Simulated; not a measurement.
LiFePO4: 57Fe Mössbauer parameters

Cell: an entry of the Crystallography Open Database (COD), ions relaxed with PBE at fixed cell.

```
Li Fe P O
1.0
    10.08600    0.00000    0.00000
     0.00000    5.93900    0.00000
     0.00000    0.00000    4.78700
Li Fe P O
4 4 4 16
Direct
  0.00000 0.00000 0.00000
  0.00000 0.50000 0.00000
  0.50000 0.00000 0.50000
  0.50000 0.50000 0.50000
  0.27942 0.75000 0.02813
  0.72058 0.25000 0.97187
  0.22058 0.25000 0.52813
  0.77942 0.75000 0.47187
  0.09307 0.75000 0.58358
  0.90693 0.25000 0.41642
  0.40693 0.25000 0.08358
  0.59307 0.75000 0.91642
  0.09222 0.75000 0.26291
  0.90778 0.25000 0.73709
  0.40778 0.25000 0.76291
  0.59222 0.75000 0.23709
  0.45234 0.75000 0.78435
  0.54766 0.25000 0.21565
  0.04766 0.25000 0.28435
  0.95234 0.75000 0.71565
  0.16692 0.95711 0.71613
  0.83308 0.45711 0.28387
  0.33308 0.04289 0.21613
  0.66692 0.54289 0.78387
  0.83308 0.04289 0.28387
  0.16692 0.54289 0.71613
  0.66692 0.95711 0.78387
  0.33308 0.45711 0.21613
```

Atoms are numbered from 1 in the order listed; like atoms form one site, named after its first atom.

Method: Kohn–Sham DFT, PBE, plane waves and PAW, scalar-relativistic, collinear spin, 420 eV cutoff, Γ-centred 3×4×5 k-points, Fermi–Dirac smearing 0.02 eV. Start moments as typed (μB): 0 0 0 0 4 -4 4 -4 0 0 0 0 0 0 0 0 0 0 0 0 0 0 0 0 0 0 0 0 by atom.

Isomer shifts (against α-Fe) follow from the electron density at the nucleus, δ = α(ρ − ρ₀), with α = -0.366 mm s⁻¹ a₀³ and ρ₀ = 14904.00 a₀⁻³ from a line fitted to 10 measured compounds at this level of theory (rms miss 0.11 mm/s). ΔE_Q = ½eQV_zz(1 + η²/3)^½ with Q = 0.160 b for the 14.4 keV state. B_c is the Fermi-contact field along the atom's own moment; orbital and dipolar fields are not included.

Q: Give the isomer shift and quadrupole splitting and contact field of each Fe site.

A: 

```json
{"site": "Fe", "atoms": "5, 6, 7, 8", "first shell": "6 O at 2.03–2.24 Å", "ρ − ρ₀ (a₀⁻³)": "-3.55", "δ (mm/s)": "1.30", "ΔE_Q (mm/s)": "2.49", "η": "0.35", "|m| (μB)": "3.31", "B_c (T)": "-29.1"}
```

The shift of Fe is typical of high-spin Fe(II).

At this cell the principal stresses reach 5 GPa in size with PBE, which can matter for small gradients. Runs of this kind can end above the lowest electronic state. With these PAW files V_zz is typically within 2 to 3 % of all-electron values, but misses above 10 % occur on Fe. With a gap of 0.4 eV on this mesh, the gradients can still move by some per cent as the k-mesh gets denser. The database positions were far from equilibrium, so the relaxed structure may not be the compound's real one. The magnetic order is the one that the run reached from its start moments, not necessarily the measured one; the program found signs of a lower order. Semilocal functionals underestimate the core's spin polarisation, so contact fields of ionic iron come out too small in magnitude.

The run took 1.9 min of wall time (7.7 min of CPU time) and 1.7 GiB at its peak, on 4 threads of Arm Neoverse V2 (aarch64; 32 cores open to the job, memory cap 10.0 GiB, no GPU), a shared host with a load of 0.4 a core.
